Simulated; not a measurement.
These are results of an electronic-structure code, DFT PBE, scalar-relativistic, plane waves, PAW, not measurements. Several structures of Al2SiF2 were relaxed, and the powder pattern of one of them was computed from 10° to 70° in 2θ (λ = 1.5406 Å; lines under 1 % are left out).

Cu Kα1 powder pattern (kinematic, no thermal factors).
```csv
2θ (°),relative intensity
15.45,1
15.52,100
21.96,3
22.90,18
27.74,24
27.78,7
31.33,4
31.94,11
35.11,10
39.04,4
42.25,16
44.79,4
46.78,8
47.79,2
49.59,8
50.53,3
50.89,22
53.41,3
55.97,2
57.39,2
58.06,2
58.17,1
59.82,3
63.35,10
65.03,3
65.38,2
66.77,2
67.32,3
69.11,1
69.92,1
```

Problem. Which structure gives it?
1.

Space group Pmmm (No. 47). a = 3.880 Å, b = 5.705 Å, c = 5.732 Å, α = 90.00°, β = 90.00°, γ = 90.00°
| atom | site | symmetry | x | y | z |
| --- | --- | --- | --- | --- | --- |
| Al | 2t | mm2 | 0.5000 | 0.5000 | 0.2506 |
| Si | 1g | mmm | 0.0000 | 0.5000 | 0.5000 |
| F | 2o | m2m | 0.5000 | 0.7059 | 0.0000 |

2.

Space group P-3m1 (No. 164). a = 2.961 Å, b = 2.961 Å, c = 9.650 Å, α = 90.00°, β = 90.00°, γ = 120.00°
```csv
atom,site,symmetry,x,y,z
Al,2d,3m.,0.6667,0.3333,0.7958
Si,1a,-3m.,0.0000,0.0000,0.0000
F,2d,3m.,0.3333,0.6667,0.6688
```

3.

Space group R3m:H (No. 160). a = 4.737 Å, b = 4.737 Å, c = 12.637 Å, α = 90.00°, β = 90.00°, γ = 120.00°
| atom | site | symmetry | x | y | z |
| --- | --- | --- | --- | --- | --- |
| Al | 3a | 3m | 0.3333 | 0.6667 | 0.0792 |
| Al | 3a | 3m | 0.0000 | 0.0000 | 0.1218 |
| Si | 3a | 3m | 0.6667 | 0.3333 | 0.0964 |
| F | 3a | 3m | 0.3333 | 0.6667 | 0.2953 |
| F | 3a | 3m | 0.0000 | 0.0000 | 0.2653 |

4.

Space group R-3m:H (No. 166). a = 2.961 Å, b = 2.961 Å, c = 29.191 Å, α = 90.00°, β = 90.00°, γ = 120.00°
| atom | site | symmetry | x | y | z |
| --- | --- | --- | --- | --- | --- |
| Al | 6c | 3m | 0.6667 | 0.3333 | 0.7342 |
| Si | 3a | -3m | 0.0000 | 0.0000 | 0.0000 |
| F | 6c | 3m | 0.0000 | 0.0000 | 0.7762 |

Solution. 1. Its strongest line, at 2θ = 15.52°, has d = λ/(2 sin θ) = 5.705 Å and is the (0 1 0) reflection of the conventional Pmmm cell with a = 3.880 Å, b = 5.705 Å, c = 5.732 Å. The others have their strongest lines at 39.8° (2); 38.0° (3); 38.3° (4).

The cells needn't be stable.
